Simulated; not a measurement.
Input and command of a calculation (plane waves; scalar-relativistic PAW potentials unless the input names others):

```yaml
crystal:
  lattice:
    - [5.028832942, 0.0, 0.0]
    - [0.0, 5.028832942, 0.0]
    - [0.0, 0.0, 5.086579844]
  atoms:
    - { symbol: Ti, position: [0.3570001771, 0.3570001771, 0.0] }
    - { symbol: Ti, position: [0.1429998229, 0.8570001771, 0.5] }
    - { symbol: Ti, position: [0.6429998229, 0.6429998229, 0.0] }
    - { symbol: Ti, position: [0.8570001771, 0.1429998229, 0.5] }
    - { symbol: Ag, position: [0.0, 0.0, 0.0] }
    - { symbol: Ag, position: [0.5, 0.5, 0.5] }
basis:
  ecutwfc: 420
kpoints:
  mp_grid: { grid: [8, 8, 8] }
hamiltonian:
  xc: pbe
scf:
  occupations: { method: fixed }
  max_iter: 75
output:
  forces: true
  eigenvalues: true
  stress: true
```

```bash
dft run input.yaml --threads 1 --pin off --max-ram 2560MiB --backend cpu --events-out ev --progress --plain --runs-dir out
```

Abridged log:
```
Pseudopotentials: kind: paw
Pseudopotential: Ti, paw, valence charge 12, recommended cutoff 420 eV (normal)
Pseudopotential: Ag, paw, valence charge 19, recommended cutoff 420 eV (normal)
Functional definition: PBE
Crystal: 6 atoms, lattice volume = 128.635 Å³
Basis set: ecut = 420 eV, 2525 PW (Γ), exchange–correlation on 72×72×72 points (8 copies of the dense FFT grid, shifted against one another)
Bands: 52, of which v1, the nominal top of the filled ones, is band 43 counted from 1 (42 counted from 0)
Symmetry: 16 space group operations
Space group: P42/mnm (ITA 136), of the structure as read, at distance tolerance 5.0e-5 Å
k-points: 75 of 512
Initial density: superposition of atomic densities (neutral atoms: chi_scale 0, normalization atom), corrected by the library's trained network
Initial wavefunctions: pseudopotential atomic-orbital guess
Functional: x = pbe(κ = 0.804, μ = 0.21951497), c = pbe(β = 0.06672455)
SCF iter   1: F=—  HF=-25174.228659 eV  |F-HF|=—  |Δ(HF+E_count)|=         —  Δρ=1.62e-2  dr2=2.61e-1  ethr=1.77e-3  ⟨swp⟩=4.1  Hψ=10879  notcnv=0  defer=440
SCF iter   2: F=—  HF=-25174.164767 eV  |F-HF|=—  |Δ(HF+E_count)|=   6.39e-2  Δρ=5.24e-3  dr2=3.30e-2  ethr=3.03e-4  ⟨swp⟩=2.3  Hψ=5328  notcnv=0  defer=460
SCF iter   3: F=—  HF=-25174.159065 eV  |F-HF|=—  |Δ(HF+E_count)|=   5.70e-3  Δρ=2.60e-3  dr2=8.28e-3  ethr=3.84e-5  ⟨swp⟩=2.0  Hψ=5407  notcnv=0  defer=490
SCF iter   4: F=—  HF=-25174.158466 eV  |F-HF|=—  |Δ(HF+E_count)|=   5.99e-4  Δρ=8.64e-4  dr2=1.24e-3  ethr=9.63e-6  ⟨swp⟩=2.0  Hψ=5425  notcnv=0  defer=492
SCF iter   5: F=—  HF=-25174.158501 eV  |F-HF|=—  |Δ(HF+E_count)|=   3.47e-5  Δρ=3.37e-4  dr2=1.74e-4  ethr=1.44e-6  ⟨swp⟩=2.0  Hψ=5205  notcnv=0  defer=480
SCF iter   6: F=—  HF=-25174.158490 eV  |F-HF|=—  |Δ(HF+E_count)|=   1.13e-5  Δρ=9.68e-5  dr2=1.53e-5  ethr=2.02e-7  ⟨swp⟩=2.0  Hψ=4681  notcnv=0  defer=264
SCF iter   7: F=—  HF=-25174.158359 eV  |F-HF|=—  |Δ(HF+E_count)|=   1.31e-4  Δρ=2.45e-5  dr2=8.27e-7  ethr=1.78e-8  ⟨swp⟩=2.0  Hψ=4532  notcnv=0  defer=255
SCF iter   8: F=-25174.158359 eV  HF=-25174.158359 eV  |F-HF|=1.02e-8  |Δ(HF+E_count)|=   4.31e-8  Δρ=6.32e-6  dr2=5.73e-8  ethr=1.00e-12  ⟨swp⟩=6.8  Hψ=29169  notcnv=0
SCF 1 converged in 8 iterations: F = -25174.158359 eV  dr2 = 5.73e-8
SCF converged after 8 iterations
Free energy (F): -25174.158359 eV
Harris-Foulkes:  -25174.158359 eV  (|F-HF|=1.02e-8)
Internal energy: -25174.158359 eV  (E = F + TS)
E sigma→0 (E₀):  -25174.158359 eV
Fermi energy:    11.847084 eV
--- Forces (eV/Å), atoms counted from 1 ---
  atom   1  Ti    -0.04336508    -0.04336508     0.00000000
  atom   2  Ti     0.04336508    -0.04336508     0.00000000
  atom   3  Ti     0.04336508     0.04336508     0.00000000
  atom   4  Ti    -0.04336508     0.04336508     0.00000000
  atom   5  Ag     0.00000000     0.00000000     0.00000000
  atom   6  Ag     0.00000000     0.00000000     0.00000000
--- Stress (GPa, compression-positive) ---
        0.676046       0.000000       0.000000
        0.000000       0.676046       0.000000
        0.000000       0.000000       0.355961
  P = ⅓ Tr σ = 0.5694 GPa (5.694 kbar)
```

Find the fault.

The fault is fixed occupations on a metal: they fill the same number of bands at every k-point, while the true filling differs from point to point (scf.occupations: {"method": "gaussian", "width": 0.1} → {"method": "fixed"}, the first being the value of the sound run). Setting it back cures it. The log, from which this was withheld above, says: «WARN: a fill by count may have filled part of one level: at k-index 14 the highest filled band, 11.405184 eV, and the lowest empty band, 11.405184 eV, stand 0.000e0 eV apart, within the solve's uncertainty, 3.162e-4 eV. If they are one level, whatever splits it, however little, can move the result. A smearing (`scf.occupations.method` with a `width`) well over the split that the run's distortions make …» The run converged all the same, with an energy at zero smearing 32.57 meV/atom above the reference's, pressure 0.57 GPa, largest force 0.061 eV/Å, no gap on the mesh, so convergence alone doesn't show that an input is right. A reference run on usual settings, whose relaxation ended at this geometry, converged, and the end of its own relaxation has pressure 0.00 GPa, largest force 0.001 eV/Å, no gap on the mesh.

The run took 42 s on 1 thread of Arm Neoverse V1, with other jobs on the host, peak memory 0.59 GiB.